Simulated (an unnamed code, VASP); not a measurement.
# Cross-check of ZnAu (Zn-Au-Au-Zn stack, (111) layers) between VASP and the unnamed code

Wanted: the spread between two codes on one cell, functional and k mesh. The cell is taken from a series of runs on this material, whose earlier steps may have relaxed, scaled, displaced or heated it; both programs get it as it stands.

Method: plane waves, with VASP 6.6.1 beside it; PBEsol, in the unnamed code.

## 1. Set-up

The cell holds 4 atoms: 2 Zn and 2 Au. Cell: a = 2.745 Å, b = 2.745 Å, c = 37.934 Å, α = 90.0°, β = 90.0°, γ = 120.0°. It derives from ZnAu. Vacuum lies along c.

As a file:

```xyz
4
Lattice="2.7447 0.0000 0.0000 -1.3723 2.3770 0.0000 0.0000 0.0000 37.9335" Properties=species:S:1:pos:R:3
Zn    0.0000    0.0000    5.3704
Zn    0.0000    0.0000   12.6963
Au    0.0000    1.5846    7.7278
Au    1.3723    0.7923   10.3390
```

## 2. VASP: zone-centre phonons, PBEsol

Second derivatives magnify differences that forces hide, and they need a tight electronic threshold.

Lines of VASP's logs that name or quote its potential files are left out.

File INCAR:

```
SYSTEM = ZnAu
PREC = Accurate
ENCUT = 500
EDIFF = 1E-08
NELM = 120
ISMEAR = 1
SIGMA = 0.2
LREAL = .FALSE.
ALGO = Normal
GGA = PS
NBANDS = 29
LASPH = .TRUE.
LORBIT = 11
LWAVE = .FALSE.
LCHARG = .FALSE.
ISIF = 2
IBRION = 8
GGA_COMPAT = .FALSE.
NELMDL = -8
KPAR = 2
```

File POSCAR:

```
ZnAu
1.0
    2.7446890411      0.0000000000      0.0000000000
   -1.3723445205      2.3769704351      0.0000000000
    0.0000000000      0.0000000000     37.9335366104
Zn Au
2 2
Direct
    0.0000000000      0.0000000000      0.1415752462
    0.0000000000      0.0000000000      0.3346990908
    0.3333333333      0.6666666667      0.2037196154
    0.6666666667      0.3333333333      0.2725547216
```

File KPOINTS:

```
Automatic mesh
0
Gamma
6 6 1
0 0 0
```

Potentials, in the order of the species: Zn and Au (PBE family, release 64).

On the command line:

```
$ mpirun -np 2 vasp_std
```

Numbers of over 12 decimals in the logs are rounded to 6 here.

The log of the run:

```text
[banner, memory and clock lines left out]
running    2 mpi-ranks, on    1 nodes
 distrk:  each k-point on    1 cores,    2 groups
 distr:  one band on    1 cores,    1 groups

 POSCAR found type information on POSCAR ZnAu
 POSCAR found :  2 types and       4 ions
|                                                                             |
|               ----> ADVICE to this user running VASP <----                  |
|                                                                             |
|     You enforced a specific xc type in the INCAR file but a different       |
|     [... a line on the potential file left out ...]
|     I HOPE YOU KNOW WHAT YOU ARE DOING!                                     |
|                                                                             |

 LDA part: xc-table for (Slater+PW92), standard interpolation
 POSCAR, INCAR and KPOINTS ok, starting setup
 FFT: planning ... GRIDC
 FFT: planning ... GRID_SOFT
 FFT: planning ... GRID
 WAVECAR not read
 entering main loop
       N       E                     dE             d eps       ncg     rms          rms(c)
DAV:   1     0.315189232822E+03    0.31519E+03   -0.19783E+04   406   0.140E+03
DAV:   2     0.131879788716E+02   -0.30200E+03   -0.28715E+03   490   0.321E+02
DAV:   3    -0.111019126535E+02   -0.24290E+02   -0.22164E+02   490   0.102E+02
DAV:   4    -0.116637437325E+02   -0.56183E+00   -0.56084E+00   473   0.138E+01
DAV:   5    -0.116726074136E+02   -0.88637E-02   -0.88634E-02   547   0.158E+00
DAV:   6    -0.116728376643E+02   -0.23025E-03   -0.23025E-03   484   0.215E-01
DAV:   7    -0.116728491927E+02   -0.11528E-04   -0.11528E-04   584   0.379E-02
DAV:   8    -0.116728499630E+02   -0.77036E-06   -0.77045E-06   489   0.615E-03    0.143E+01
DAV:   9    -0.107523977348E+02    0.92045E+00   -0.52493E+00   457   0.175E+01    0.106E+01
DAV:  10    -0.107140586515E+02    0.38339E-01   -0.21786E+00   549   0.233E+01    0.305E+00
DAV:  11    -0.106200508082E+02    0.94008E-01   -0.80698E-01   538   0.129E+01    0.184E+00
DAV:  12    -0.106133751170E+02    0.66757E-02   -0.68796E-02   532   0.369E+00    0.421E-01
DAV:  13    -0.106122344361E+02    0.11407E-02   -0.17834E-02   478   0.105E+00    0.808E-02
DAV:  14    -0.106123100770E+02   -0.75641E-04   -0.18780E-03   457   0.498E-01    0.865E-02
[...]
DAV:  24    -0.106123046716E+02   -0.13807E-05   -0.27715E-08   288   0.772E-04    0.175E-04
DAV:  25    -0.106123051470E+02   -0.47540E-06   -0.68770E-09   293   0.390E-04    0.106E-04
DAV:  26    -0.106123055911E+02   -0.44405E-06   -0.10680E-08   283   0.702E-04    0.613E-05
DAV:  27    -0.106123056493E+02   -0.58228E-07   -0.32925E-10   268   0.288E-04    0.475E-05
DAV:  28    -0.106123057933E+02   -0.14396E-06   -0.25928E-09   298   0.168E-04    0.465E-05
DAV:  29    -0.106123058182E+02   -0.24908E-07   -0.11989E-10   273   0.945E-05    0.239E-05
DAV:  30    -0.106123058425E+02   -0.24354E-07   -0.70766E-11   258   0.537E-05    0.493E-06
DAV:  31    -0.106123058465E+02   -0.39654E-08    0.73307E-11   253   0.228E-05
   1 F= -.10612306E+02 E0= -.10611853E+02  d E =-.135728E-02
 Linear response reoptimize wavefunctions to high precision
DAV:   1    -0.106123058504E+02   -0.38854E-08    0.73266E-11   238   0.171E-05
DAV:   2    -0.106123058505E+02   -0.16735E-09    0.82275E-11   248   0.854E-06
DAV:   3    -0.106123058505E+02    0.29104E-10    0.68666E-11   233   0.420E-06
 Linear response DOF=           4
 Linear response progress:
  Degree of freedom:   1/  4
       N       E                     dE             d eps       ncg     rms          rms(c)
RMM:   1    -0.201776467110E+00   -0.20178E+00   -0.21886E-02  1854   0.136E+00
RMM:   2    -0.201814487650E+00   -0.38021E-04   -0.41478E-04  1631   0.158E-01    0.484E-02
RMM:   3    -0.201375898820E+00    0.43859E-03   -0.32980E-05  1835   0.321E-02    0.278E-02
RMM:   4    -0.200870301285E+00    0.50560E-03   -0.34605E-05  1884   0.302E-02    0.251E-03
RMM:   5    -0.200871630674E+00   -0.13294E-05   -0.58784E-07  1927   0.336E-03    0.109E-03
RMM:   6    -0.200866966467E+00    0.46642E-05   -0.67487E-08  1978   0.116E-03    0.138E-04
RMM:   7    -0.200866619596E+00    0.34687E-06   -0.66627E-09  1936   0.295E-04    0.115E-04
RMM:   8    -0.200866424982E+00    0.19461E-06   -0.18001E-09  1822   0.176E-04    0.464E-05
RMM:   9    -0.200866184498E+00    0.24048E-06   -0.79855E-10  1966   0.691E-05    0.141E-05
RMM:  10    -0.200866129437E+00    0.55061E-07   -0.29932E-10  2028   0.218E-05    0.605E-06
RMM:  11    -0.200866138296E+00   -0.88596E-08    0.21261E-10  1953   0.105E-05    0.159E-06
 first order change of Fermi-energy  -0.17355E-04
 force on displaced ion       1 direction 1 :  -0.118  -0.000   0.000
 Linear response progress:
  Degree of freedom:   2/  4
       N       E                     dE             d eps       ncg     rms          rms(c)
RMM:   1    -0.235379372081E+00   -0.23538E+00   -0.21467E-02   649   0.158E+00
RMM:   2    -0.234306955986E+00    0.10724E-02   -0.10470E-03   534   0.265E-01    0.106E-01
RMM:   3    -0.234192982195E+00    0.11397E-03   -0.11314E-04   651   0.548E-02    0.669E-02
RMM:   4    -0.234089810647E+00    0.10317E-03   -0.14533E-05   665   0.326E-02    0.150E-02
RMM:   5    -0.234051511504E+00    0.38299E-04   -0.27075E-05   676   0.221E-02    0.775E-03
RMM:   6    -0.234060685068E+00   -0.91736E-05   -0.74632E-06   617   0.130E-02    0.277E-03
RMM:   7    -0.234064271723E+00   -0.35867E-05   -0.10456E-06   649   0.345E-03    0.124E-03
RMM:   8    -0.234068090305E+00   -0.38186E-05    0.11799E-07   706   0.152E-03    0.592E-04
RMM:   9    -0.234067996347E+00    0.93959E-07    0.27871E-07   621   0.956E-04    0.269E-04
RMM:  10    -0.234068795930E+00   -0.79958E-06   -0.30954E-08   691   0.382E-04    0.150E-04
RMM:  11    -0.234069520909E+00   -0.72498E-06    0.64998E-08   631   0.278E-04    0.105E-04
RMM:  12    -0.234070978642E+00   -0.14577E-05    0.54947E-09   672   0.219E-04    0.735E-05
RMM:  13    -0.234072190944E+00   -0.12123E-05   -0.19436E-08   711   0.181E-04    0.344E-05
RMM:  14    -0.234072360965E+00   -0.17002E-06   -0.16313E-08   654   0.809E-05    0.215E-05
RMM:  15    -0.234072342218E+00    0.18746E-07   -0.89263E-10   726   0.787E-05    0.109E-05
RMM:  16    -0.234072352238E+00   -0.10020E-07    0.20997E-09   671   0.400E-05    0.681E-06
RMM:  17    -0.234072381516E+00   -0.29278E-07   -0.46182E-09   718   0.309E-05    0.288E-06
RMM:  18    -0.234072384654E+00   -0.31381E-08   -0.94893E-10   667   0.191E-05    0.191E-06
 first order change of Fermi-energy   0.13921E-01
 force on displaced ion       1 direction 3 :  -0.000  -0.000  -2.251
 Linear response progress:
  Degree of freedom:   3/  4
       N       E                     dE             d eps       ncg     rms          rms(c)
RMM:   1    -0.265062951337E+00   -0.26506E+00   -0.24022E-01  1967   0.274E+00
RMM:   2    -0.264235584357E+00    0.82737E-03   -0.49375E-03  1793   0.441E-01    0.949E-02
RMM:   3    -0.263481876181E+00    0.75371E-03   -0.35311E-04  1819   0.113E-01    0.502E-02
RMM:   4    -0.262906147337E+00    0.57573E-03   -0.57932E-04  1867   0.106E-01    0.143E-02
RMM:   5    -0.262901113128E+00    0.50342E-05   -0.10542E-05  1880   0.211E-02    0.118E-02
RMM:   6    -0.262738596074E+00    0.16252E-03   -0.24132E-06  1888   0.821E-03    0.353E-03
RMM:   7    -0.262705167385E+00    0.33429E-04   -0.26440E-06  1890   0.729E-03    0.215E-03
RMM:   8    -0.262710362587E+00   -0.51952E-05   -0.53775E-08  1930   0.153E-03    0.179E-03
RMM:   9    -0.262739548806E+00   -0.29186E-04   -0.23958E-07  1903   0.238E-03    0.536E-04
RMM:  10    -0.262737956904E+00    0.15919E-05    0.18874E-07  1916   0.370E-04    0.505E-04
RMM:  11    -0.262732139405E+00    0.58175E-05   -0.60666E-08  1894   0.469E-04    0.615E-05
RMM:  12    -0.262731384324E+00    0.75508E-06   -0.22675E-07  1954   0.119E-04    0.575E-06
RMM:  13    -0.262731236460E+00    0.14786E-06   -0.44703E-08  1968   0.287E-05    0.557E-06
RMM:  14    -0.262731229703E+00    0.67562E-08   -0.15493E-08  1987   0.993E-06    0.588E-06
 first order change of Fermi-energy   0.10565E-03
 force on displaced ion       3 direction 1 :  -0.073   0.001  -0.000
 Linear response progress:
  Degree of freedom:   4/  4
       N       E                     dE             d eps       ncg     rms          rms(c)
RMM:   1    -0.369287143617E+00   -0.36929E+00   -0.28025E-01   737   0.290E+00
RMM:   2    -0.363455514470E+00    0.58316E-02   -0.92838E-03   603   0.643E-01    0.143E-01
RMM:   3    -0.363211054731E+00    0.24446E-03   -0.78173E-04   655   0.158E-01    0.950E-02
RMM:   4    -0.363426307291E+00   -0.21525E-03   -0.26208E-04   673   0.881E-02    0.293E-02
RMM:   5    -0.363401300128E+00    0.25007E-04   -0.17127E-04   644   0.565E-02    0.248E-02
RMM:   6    -0.363356097617E+00    0.45203E-04   -0.30798E-05   590   0.292E-02    0.125E-02
RMM:   7    -0.363319999028E+00    0.36099E-04   -0.55571E-06   647   0.120E-02    0.442E-03
RMM:   8    -0.363290381974E+00    0.29617E-04   -0.75161E-07   681   0.411E-03    0.169E-03
RMM:   9    -0.363277562568E+00    0.12819E-04   -0.80835E-08   648   0.162E-03    0.534E-04
RMM:  10    -0.363268538924E+00    0.90236E-05   -0.62552E-08   679   0.823E-04    0.263E-04
RMM:  11    -0.363268068272E+00    0.47065E-06   -0.30085E-08   676   0.346E-04    0.110E-04
RMM:  12    -0.363267658273E+00    0.41000E-06    0.13920E-08   681   0.193E-04    0.708E-05
RMM:  13    -0.363267706880E+00   -0.48607E-07   -0.90506E-09   655   0.205E-04    0.400E-05
RMM:  14    -0.363268027760E+00   -0.32088E-06   -0.18355E-09   704   0.113E-04    0.227E-05
RMM:  15    -0.363267952822E+00    0.74938E-07   -0.14354E-08   696   0.622E-05    0.124E-05
RMM:  16    -0.363267948648E+00    0.41740E-08   -0.75197E-09   701   0.477E-05    0.776E-06
 first order change of Fermi-energy   0.57825E+00
 force on displaced ion       3 direction 3 :   0.000   0.000  -4.755
 Linear response finished
```

Parts of OUTCAR (step 2):

```text
ion  position               nearest neighbor table
   1  0.000  0.000  0.142-   3 2.84   3 2.84   3 2.84
   2  0.000  0.000  0.335-   4 2.84   4 2.84   4 2.84
   3  0.333  0.667  0.204-   1 2.84   1 2.84   1 2.84   4 3.05   4 3.05   4 3.05
   4  0.667  0.333  0.273-   2 2.84   2 2.84   2 2.84   3 3.05   3 3.05   3 3.05

  LATTYP: Found a hexagonal cell.
 ALAT       =     2.7446890411
 C/A-ratio  =    13.8207046563

 Subroutine GETGRP returns: Found 12 space group operations
 (whereof  6 operations were pure point group operations)

The static configuration has the point symmetry C_3v.
 The point group associated with its full space group is D_3d.

 Found      7 irreducible k-points:

   k-points           NKPTS =      7   k-points in BZ     NKDIM =      7   number of bands    NBANDS=     29

   dimension x,y,z NGX =    20 NGY =   20 NGZ =  280
   dimension x,y,z NGXF=    40 NGYF=   40 NGZF=  560

   ENCUT  =  500.0 eV  36.75 Ry    6.06 a.u.   5.00  5.00 69.16*2*pi/ulx,y,z

   NELECT =      46.0000    total number of electrons

 k-points in reciprocal lattice and weights: Automatic mesh
   0.00000000  0.00000000  0.00000000       0.028
   0.16666667  0.00000000  0.00000000       0.167
   0.33333333 -0.00000000  0.00000000       0.167
   0.50000000  0.00000000  0.00000000       0.083
   0.16666667  0.16666667  0.00000000       0.167
   0.33333333  0.16666667  0.00000000       0.333
   0.33333333  0.33333333  0.00000000       0.056

 average (electrostatic) potential at core
       1 -40.8364       2 -40.8364       3 -75.4933       4 -75.4933

  Total        0.0768487      0.0768487      0.9504210      0.0000000      0.0000000      0.0000000
  in kB        0.4975156      0.4975156      6.1529920      0.0000000      0.0000000      0.0000000
  external PRESSURE =       2.3826744 kB  Pullay stress =       0.0000000 kB

  energy-cutoff  :      500.00
  volume of cell :      247.48
      direct lattice vectors                 reciprocal lattice vectors
     2.744689041  0.000000000  0.000000000     0.364339998  0.210351796  0.000000000
    -1.372344520  2.376970435  0.000000000     0.000000000  0.420703592  0.000000000
     0.000000000  0.000000000 37.933536610     0.000000000  0.000000000  0.026361897

 POSITION                                       TOTAL-FORCE (eV/Angst)
 -----------------------------------------------------------------------------------
      0.00000      0.00000      5.37045        -0.000000     -0.000000     -0.078403
      0.00000      0.00000     12.69632         0.000000      0.000000      0.078403
     -0.00000      1.58465      7.72781        -0.000000      0.000000     -0.154861
      1.37234      0.79232     10.33896        -0.000000      0.000000      0.154861
 -----------------------------------------------------------------------------------
    total drift:                                0.000000      0.000000      0.000339

 Eigenvectors and eigenvalues of the dynamical matrix
 ----------------------------------------------------

   1 f  =    3.622346 THz    22.759873 2PiTHz  120.828464 cm-1    14.980814 meV
             X         Y         Z           dx          dy          dz
      0.000000  0.000000  5.370450    -0.000000    0.000000    0.477198
      0.000000  0.000000 12.696320    -0.000000    0.000000   -0.477198
     -0.000000  1.584647  7.727805     0.000000   -0.000000   -0.521807
      1.372345  0.792323 10.338965     0.000000   -0.000000    0.521807

   2 f  =    3.447915 THz    21.663890 2PiTHz  115.010071 cm-1    14.259425 meV
             X         Y         Z           dx          dy          dz
      0.000000  0.000000  5.370450    -0.000000    0.000000    0.611189
      0.000000  0.000000 12.696320    -0.000000    0.000000    0.611189
     -0.000000  1.584647  7.727805     0.000000   -0.000000   -0.355595
      1.372345  0.792323 10.338965     0.000000   -0.000000   -0.355595

   3 f  =    1.902968 THz    11.956700 2PiTHz   63.476177 cm-1     7.870039 meV
             X         Y         Z           dx          dy          dz
      0.000000  0.000000  5.370450    -0.000000    0.000000   -0.521807
      0.000000  0.000000 12.696320    -0.000000    0.000000    0.521807
     -0.000000  1.584647  7.727805     0.000000   -0.000000   -0.477198
      1.372345  0.792323 10.338965     0.000000   -0.000000    0.477198

   4 f  =    0.849542 THz     5.337831 2PiTHz   28.337679 cm-1     3.513423 meV
             X         Y         Z           dx          dy          dz
      0.000000  0.000000  5.370450    -0.340735   -0.490758    0.000000
      0.000000  0.000000 12.696320    -0.340735   -0.490758    0.000000
     -0.000000  1.584647  7.727805     0.215710    0.310686    0.000000
      1.372345  0.792323 10.338965     0.215710    0.310686    0.000000

   5 f  =    0.849542 THz     5.337831 2PiTHz   28.337679 cm-1     3.513423 meV
             X         Y         Z           dx          dy          dz
      0.000000  0.000000  5.370450    -0.490758    0.340735   -0.000000
      0.000000  0.000000 12.696320    -0.490758    0.340735   -0.000000
     -0.000000  1.584647  7.727805     0.310686   -0.215710   -0.000000
      1.372345  0.792323 10.338965     0.310686   -0.215710   -0.000000

   6 f  =    0.610548 THz     3.836186 2PiTHz   20.365686 cm-1     2.525022 meV
             X         Y         Z           dx          dy          dz
      0.000000  0.000000  5.370450    -0.402190   -0.579264   -0.000000
      0.000000  0.000000 12.696320     0.402190    0.579264   -0.000000
     -0.000000  1.584647  7.727805     0.029611    0.042648   -0.000000
      1.372345  0.792323 10.338965    -0.029611   -0.042648   -0.000000

   7 f  =    0.610548 THz     3.836186 2PiTHz   20.365686 cm-1     2.525022 meV
             X         Y         Z           dx          dy          dz
      0.000000  0.000000  5.370450     0.579264   -0.402190   -0.000000
      0.000000  0.000000 12.696320    -0.579264    0.402190   -0.000000
     -0.000000  1.584647  7.727805    -0.042648    0.029611   -0.000000
      1.372345  0.792323 10.338965     0.042648   -0.029611   -0.000000

   8 f/i=    0.014529 THz     0.091288 2PiTHz    0.484635 cm-1     0.060087 meV
             X         Y         Z           dx          dy          dz
      0.000000  0.000000  5.370450    -0.000000   -0.000000   -0.355595
      0.000000  0.000000 12.696320    -0.000000   -0.000000   -0.355595
     -0.000000  1.584647  7.727805    -0.000000   -0.000000   -0.611189
      1.372345  0.792323 10.338965    -0.000000   -0.000000   -0.611189

   9 f/i=    0.035414 THz     0.222511 2PiTHz    1.181275 cm-1     0.146459 meV
             X         Y         Z           dx          dy          dz
      0.000000  0.000000  5.370450     0.309681   -0.217150    0.000000
      0.000000  0.000000 12.696320     0.309681   -0.217150    0.000000
     -0.000000  1.584647  7.727805     0.489171   -0.343010    0.000000
      1.372345  0.792323 10.338965     0.489171   -0.343010    0.000000

  10 f/i=    0.035414 THz     0.222511 2PiTHz    1.181275 cm-1     0.146459 meV
             X         Y         Z           dx          dy          dz
      0.000000  0.000000  5.370450    -0.217150   -0.309681    0.000000
      0.000000  0.000000 12.696320    -0.217150   -0.309681    0.000000
     -0.000000  1.584647  7.727805    -0.343010   -0.489171    0.000000
      1.372345  0.792323 10.338965    -0.343010   -0.489171    0.000000

  11 f/i=    0.166489 THz     1.046084 2PiTHz    5.553491 cm-1     0.688545 meV
             X         Y         Z           dx          dy          dz
      0.000000  0.000000  5.370450     0.042639   -0.029624   -0.000000
      0.000000  0.000000 12.696320    -0.042639    0.029624   -0.000000
     -0.000000  1.584647  7.727805     0.579144   -0.402363   -0.000000
      1.372345  0.792323 10.338965    -0.579144    0.402363   -0.000000

  12 f/i=    0.166489 THz     1.046084 2PiTHz    5.553491 cm-1     0.688545 meV
             X         Y         Z           dx          dy          dz
      0.000000  0.000000  5.370450    -0.029624   -0.042639   -0.000000
      0.000000  0.000000 12.696320     0.029624    0.042639   -0.000000
     -0.000000  1.584647  7.727805    -0.402363   -0.579144   -0.000000
      1.372345  0.792323 10.338965     0.402363    0.579144   -0.000000

 ELASTIC MODULI CONTR FROM IONIC RELAXATION (kBar)
 Direction    XX          YY          ZZ          XY          YZ          ZX
 --------------------------------------------------------------------------------
 XX        -239.6141   -126.9610   -228.5207     -0.0000    -31.4460     -0.0000
 YY        -126.9610   -239.6141   -228.5207     -0.0000     31.4460      0.0000
 ZZ        -228.5207   -228.5207   -294.8214     -0.0000      0.0000      0.0000
 XY          -0.0000     -0.0000     -0.0000    -56.3266      0.0000    -51.3379
 YZ         -31.4460     31.4460      0.0000      0.0000    -17.5556     -0.0000
 ZX          -0.0000      0.0000      0.0000    -51.3379     -0.0000    -46.7911
 --------------------------------------------------------------------------------
```

(Continued in part 2 of 2.)

[Lines on the potential files, build, host, timing and source positions are cut from VASP's logs without a mark.]

[Logs are printed without paths, hosts, clocks, repeated set-up lines and the standing remarks that a program may print on its own settings, such as how far it seeks lower states.]

[Hosts, paths, dates, database ids (printed as entryN), source tags and the programs' standing remarks are cut or masked in the printed files.]

[VASP runs that did not converge can be left out without a line of their own.]
